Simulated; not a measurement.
## Nb started on a Ti site and Nb started on a Ti site, 4.59 Å apart on the ideal sites in rutile TiO2, 72 atoms, charge 0

All numbers come from an electronic-structure code (PAW, plane waves, no spin–orbit coupling) at the single k point (¼, ¼, ¼) without its symmetry partners. The atoms were relaxed with PBEsol in a fixed cell; other functionals are single points on those atoms unless said otherwise. The valence top and gap of the host come from its small cell on a dense mesh, with the band extrema sought between the mesh points, lined up by the mean potential, PBEsol gap 1.87 eV, r²SCAN gap 2.24 eV.

Cell: a = 9.183 Å, b = 9.183 Å, c = 8.817 Å, α = 90.00°, β = 90.00°, γ = 90.00°.

Nearest atoms after relaxation, from the placed atom (for vacancies from the middle of the vacant sites): O at 1.96 Å, O at 1.97 Å, O at 1.97 Å, O at 1.97 Å, O at 1.99 Å, O at 1.99 Å, Ti at 2.98 Å, Ti at 2.98 Å.

Chemical potentials μ are those of reference phases of the elements at zero temperature by the same functional (the usual solids, diamond for C, grey Sn, and the molecules H2, N2, O2, F2, Cl2, Br2 and S8).

```tsv
functional	E(defect) − E(host) − Σ nμ + q·E_VBM (eV)	monopole (eV)	alignment (eV)	formation energy at E_F = VBM (eV)	moment (μB)	wall time, shared host
PBEsol	2.77	0.00	0.00	2.77	2.0	8.3 s on NVIDIA GB200 (relaxation)
r²SCAN	3.14	0.00	0.00	3.14	2.0	7.3 s on NVIDIA GB200
```

r²SCAN one-electron levels near the gap (the ten most localised at most), from the host's valence top:

```tsv
level (eV)	spin	filling	atoms sharing it	element of the atom with most weight
-0.07	down	1.00	50.4	spread
-0.06	up	1.00	50.4	spread
2.49	up	1.00	28.0	spread
```

All elements are taken at their own reference at once; growth conditions shift these energies, within the limits that competing phases set.

One k point and a cell of this size can leave errors of several tenths of an eV in such numbers.

Niobium brings one more valence electron than the titanium it replaces, so the neutral pair has two electrons beyond those needed for Nb⁵⁺ in an oxide lattice. The moment of 2.0 μB fits two such electrons with parallel spins, and the occupied level spread over 28.0 atoms suggests that they enter Ti 3d t₂g conduction states rather than a compact Nb 4d orbital. The short Nb–O distances, all between 1.96 and 1.99 Å, fit the similar ionic sizes of Nb⁵⁺ and Ti⁴⁺ and give no sign of strong local strain.

This spread-out picture differs from the known behaviour of reduced and donor-doped rutile, where excess electrons tend to self-trap as small polarons, mainly as Ti³⁺. The likely cause is the delocalisation error of semilocal functionals, reinforced by a PBEsol relaxation that offers little lattice distortion to trap a carrier. Neither ferromagnetic coupling nor binding of the two dopants follows, since no antiparallel state or isolated Nb is given for comparison.
